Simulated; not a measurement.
An input:

```yaml
crystal:
  lattice:
    - [4.3185747252, 0.0, 0.0]
    - [-2.1592873626, 3.7399954202, 0.0]
    - [0.0, 0.0, 2.3357374475]
  atoms:
    - { symbol: Cr, position: [1.0, 1.0, 0.0], spin: -0.002 }
    - { symbol: Cr, position: [0.3333333333, 0.6666666667, 0.5], spin: 0.102 }
    - { symbol: Cr, position: [0.6666666667, 0.3333333333, 0.5], spin: 0.102 }
hamiltonian:
  xc: rpbe
  pseudopotentials:
    kind: paw
    paw:
      Cr: "pseudopotentials/Cr.paw"
basis:
  ecutwfc: 420
  fft_grid_basis: typed
kpoints:
  mp_grid: { grid: [10, 10, 15], shift: [0, 0, 0] }
magnetization:
  spin_polarized: true
scf:
  occupations: { method: fermi_dirac, width: 0.05 }
  lower_state_search: "off"
output:
  stress: true
```

and its output:

```
Engine: dft, aarch64-unknown-linux-gnu
Pseudopotentials: kind: paw
Pseudopotential: Cr, paw, valence charge 14, recommended cutoff 420 eV (normal) 
Functional definition: RPBE
  parameter kappa = 0.804
  parameter beta = 0.06672455060314922
  exchange = rpbe_x(kappa = kappa, mu = beta*pi^2/3)
  correlation = pbe_c(beta = beta)
Crystal: 3 atoms, lattice volume = 37.726 Å³
Basis set: ecut = 420 eV, 733 PW (Γ)
Bands: 26, of which v1, the nominal top of the filled ones, is band 21 counted from 1 (20 counted from 0)
Symmetry: 24 space group operations
Space group: P6/mmm (ITA 191), of the structure as read, at distance tolerance 3.4e-5 Å
Magnetic group: BNS 191.233 (UNI 1463), of the structure as read, at distance tolerance 3.4e-5 Å
k-points: 112 of 1500
Non-local potential: Cr, projectors of the file, l = 0: 3, l = 1: 2, l = 2: 3, l = 3: 1
PAW form: soft (Blöchl's): semilocal exchange-correlation on the pseudo side does not see the compensation charge
PAW frozen core: Cr, regenerated for the run's functional, and the local potential with it (the file was generated under x = pbe(κ = 0.804, μ = 0.2195149727645171), c = pbe(β = 0.06672455060314922))
PAW one-centre angular grid: Cr, 590 points (default); XC on 64 Gauss nodes
Initial density: superposition of atomic densities (chi_scale 0.1, normalization cell)
Starting moments: Σ|m| = 0.206 μB on 3 of 3 sites
Initial wavefunctions: pseudopotential atomic-orbital guess
Functional: x = rpbe, c = pbe(β = 0.06672455060314922)
SCF iter   1: F=—  HF=-10150.091189 eV  |F-HF|=—  |Δ(HF+E_count)|=         —  Δρ=1.15e-1 (↑1.15e-1 ↓1.12e-1)  dr2=1.64e1  dr2_m=2.07e-3  M=0.181 μB ∫|m|=0.182 μB  β_m=0.30  ethr=3.10e-3  ⟨swp⟩=3.2  Hψ=18459  notcnv=0
SCF iter   2: F=—  HF=-10146.795131 eV  |F-HF|=—  |Δ(HF+E_count)|=    3.30e0  Δρ=5.83e-2 (↑5.83e-2 ↓5.69e-2)  dr2=4.53e0  dr2_m=7.50e-4  M=0.180 μB ∫|m|=0.184 μB  β_m=0.30  ethr=3.10e-3  ⟨swp⟩=2.0  Hψ=12787  notcnv=0  defer=1
SCF iter   3: F=—  HF=-10145.743618 eV  |F-HF|=—  |Δ(HF+E_count)|=    1.05e0  Δρ=2.61e-2 (↑2.46e-2 ↓2.61e-2)  dr2=1.03e0  dr2_m=6.40e-4  M=0.154 μB ∫|m|=0.164 μB  β_m=0.30  ethr=3.10e-3  ⟨swp⟩=2.8  Hψ=11863  notcnv=0  defer=1
SCF iter   4: F=—  HF=-10145.807981 eV  |F-HF|=—  |Δ(HF+E_count)|=   6.44e-2  Δρ=4.00e-2 (↑4.00e-2 ↓3.95e-2)  dr2=3.27e0  dr2_m=1.90e-4  M=0.182 μB ∫|m|=0.187 μB  β_m=1.00  ethr=2.45e-3  ⟨swp⟩=2.1  Hψ=8612  notcnv=0
SCF iter   5: F=—  HF=-10145.633817 eV  |F-HF|=—  |Δ(HF+E_count)|=   1.74e-1  Δρ=5.94e-3 (↑5.94e-3 ↓5.72e-3)  dr2=5.30e-2  dr2_m=2.89e-5  M=0.179 μB ∫|m|=0.189 μB  β_m=0.30  ethr=2.45e-3  ⟨swp⟩=3.0  Hψ=9532  notcnv=0
SCF iter   6: F=—  HF=-10145.627412 eV  |F-HF|=—  |Δ(HF+E_count)|=   6.40e-3  Δρ=1.40e-3 (↑1.40e-3 ↓1.40e-3)  dr2=2.22e-3  dr2_m=2.98e-5  M=0.182 μB ∫|m|=0.192 μB  β_m=0.30  ethr=1.26e-4  ⟨swp⟩=2.3  Hψ=9938  notcnv=0
...
SCF iter  24: F=—  HF=-10145.635094 eV  |F-HF|=—  |Δ(HF+E_count)|=   5.96e-5  Δρ=2.07e-4 (↑1.80e-4 ↓2.07e-4)  dr2=2.43e-5  dr2_m=5.07e-6  M=0.310 μB ∫|m|=0.370 μB  β_m=0.48  ethr=2.61e-11  ⟨swp⟩=4.2  Hψ=17750  notcnv=0
SCF iter  25: F=—  HF=-10145.635146 eV  |F-HF|=—  |Δ(HF+E_count)|=   5.20e-5  Δρ=9.34e-5 (↑9.34e-5 ↓7.98e-5)  dr2=1.16e-6  dr2_m=2.22e-6  M=0.355 μB ∫|m|=0.436 μB  β_m=0.74  ethr=2.61e-11  ⟨swp⟩=4.7  Hψ=18605  notcnv=0
SCF iter  26: F=—  HF=-10145.635149 eV  |F-HF|=—  |Δ(HF+E_count)|=   2.47e-6  Δρ=1.42e-4 (↑8.30e-5 ↓1.42e-4)  dr2=1.37e-5  dr2_m=2.60e-6  M=0.363 μB ∫|m|=0.451 μB  β_m=0.87  ethr=2.61e-11  ⟨swp⟩=3.5  Hψ=13681  notcnv=0  recentre
SCF iter  27: F=—  HF=-10145.635157 eV  |F-HF|=—  |Δ(HF+E_count)|=   8.36e-6  Δρ=3.54e-4 (↑3.54e-4 ↓2.70e-4)  dr2=2.07e-4  dr2_m=2.33e-6  M=0.354 μB ∫|m|=0.440 μB  β_m=0.60  ethr=2.61e-11  ⟨swp⟩=3.7  Hψ=15396  notcnv=0
SCF iter  28: F=—  HF=-10145.635149 eV  |F-HF|=—  |Δ(HF+E_count)|=   8.33e-6  Δρ=1.41e-4 (↑1.41e-4 ↓2.18e-5)  dr2=1.35e-5  dr2_m=1.66e-6  M=0.346 μB ∫|m|=0.434 μB  β_m=0.43  ethr=2.61e-11  ⟨swp⟩=3.6  Hψ=15029  notcnv=0
SCF iter  29: F=—  HF=-10145.635154 eV  |F-HF|=—  |Δ(HF+E_count)|=   5.00e-6  Δρ=5.64e-5 (↑4.20e-5 ↓5.64e-5)  dr2=2.97e-7  dr2_m=7.46e-7  M=0.345 μB ∫|m|=0.452 μB  β_m=0.90  ethr=2.61e-11  ⟨swp⟩=3.8  Hψ=14911  notcnv=0
SCF iter  30: F=—  HF=-10145.635156 eV  |F-HF|=—  |Δ(HF+E_count)|=   2.00e-6  Δρ=4.91e-5 (↑4.34e-5 ↓4.91e-5)  dr2=2.46e-6  dr2_m=1.26e-7  M=0.344 μB ∫|m|=0.458 μB  β_m=0.74  ethr=2.61e-11  ⟨swp⟩=3.1  Hψ=13021  notcnv=0
SCF iter  31: F=—  HF=-10145.635156 eV  |F-HF|=—  |Δ(HF+E_count)|=   9.38e-8  Δρ=2.05e-5 (↑2.05e-5 ↓2.05e-5)  dr2=4.73e-7  dr2_m=3.38e-8  M=0.346 μB ∫|m|=0.463 μB  β_m=0.64  ethr=2.61e-11  ⟨swp⟩=3.0  Hψ=12992  notcnv=0
iter 32 did not close the SCF: its close was put off for a magnetic moment that had not settled (scf_convergence_deferred on its scf_iter line)
SCF iter  32: F=-10145.635156 eV  HF=-10145.635156 eV  |F-HF|=3.12e-9  |Δ(HF+E_count)|=   1.71e-8  Δρ=4.35e-6 (↑3.71e-6 ↓4.35e-6)  dr2=4.65e-9  dr2_m=3.96e-9  M=0.346 μB ∫|m|=0.464 μB  β_m=0.74  ethr=2.61e-11  ⟨swp⟩=1.3  Hψ=18514  notcnv=0
iter 33 did not close the SCF: its close was put off for a magnetic moment that had not settled (scf_convergence_deferred on its scf_iter line)
SCF iter  33: F=-10145.635156 eV  HF=-10145.635156 eV  |F-HF|=7.28e-12  |Δ(HF+E_count)|=   1.25e-8  Δρ=1.39e-6 (↑9.65e-7 ↓1.39e-6)  dr2=7.71e-10  dr2_m=3.69e-10  M=0.346 μB ∫|m|=0.465 μB  β_m=0.87  ethr=1.11e-11  ⟨swp⟩=1.0  Hψ=17842  notcnv=0
SCF iter  34: F=-10145.635156 eV  HF=-10145.635156 eV  |F-HF|=1.46e-11  |Δ(HF+E_count)|=  9.31e-10  Δρ=4.06e-7 (↑3.88e-7 ↓4.06e-7)  dr2=2.34e-11  dr2_m=4.48e-11  M=0.347 μB ∫|m|=0.465 μB  ethr=1.83e-12  ⟨swp⟩=1.0  Hψ=17640  notcnv=0
SCF 1 converged in 34 iterations: F = -10145.635156 eV  dr2 = 2.34e-11
SCF converged after 34 iterations
Magnetization: 0.3466 μB (21.1733 up, 20.8267 down)
Absolute magnetization: 0.4646 μB (∫|ρ↑−ρ↓|, with the PAW one-centre terms)
Spin contamination: 0.0263 ħ² per cell (⟨S²⟩ above its minimum at these occupations)
Per-site moments (μB) at R_I (Å): [(-0.04477651018120052, 0.96349169709375), (0.17848279773906936, 0.96349169709375), (0.1784827977390694, 0.96349169709375)]
Free energy (F): -10145.635156 eV
Harris-Foulkes:  -10145.635156 eV  (|F-HF|=1.46e-11)
Internal energy: -10145.589220 eV  (E = F + TS)
E sigma→0 (E₀):  -10145.612188 eV
Entropy (-TS):   -0.045936 eV (-15.312 meV/atom)
Fermi energy:    17.649554 eV
--- Per-component energies (eV) ---
  E_band       = -500.828170
  E_kinetic    = 1026.310568
  E_local      = -3783.312115  (includes V_loc(G=0)·N_el)
  E_nonlocal   = 233.686813
  E_hartree    = 1636.597983
  E_xc         = -418.725752
  E_vxc        = -533.239041  (∫ρ·V_xc dr)
  E_paw        = -3598.427461  (= ΣΔE_a)
  E_vpaw       = -717.471599  (= ΣTr[D̂ρ^β])
  E_aug_tail   = 0.001087  (compensation charges beyond the density's cutoff)
  E_ewald      = -5241.568014
  E_core_change = -0.152329  (= ΣΔE_core)
  E_smearing   = -0.045936  (= −TS)
  E_closure    = -0.000000  (closes the sum)
  Σ components = -10145.635156   (vs F -10145.635156, Δ=0.00e0)
--- Stress (GPa, compression-positive) ---
       -7.851771      -0.000000       0.000000
       -0.000000      -7.851771      -0.000000
        0.000000      -0.000000      -7.646910
  P = ⅓ Tr σ = -7.7835 GPa (-77.835 kbar)
```

Run time: the RPBE equation of state behind this (3 atoms in its input) took 25 s of wall time on 2 threads of Arm Neoverse V1. The host was shared with other jobs. The program was a development build.
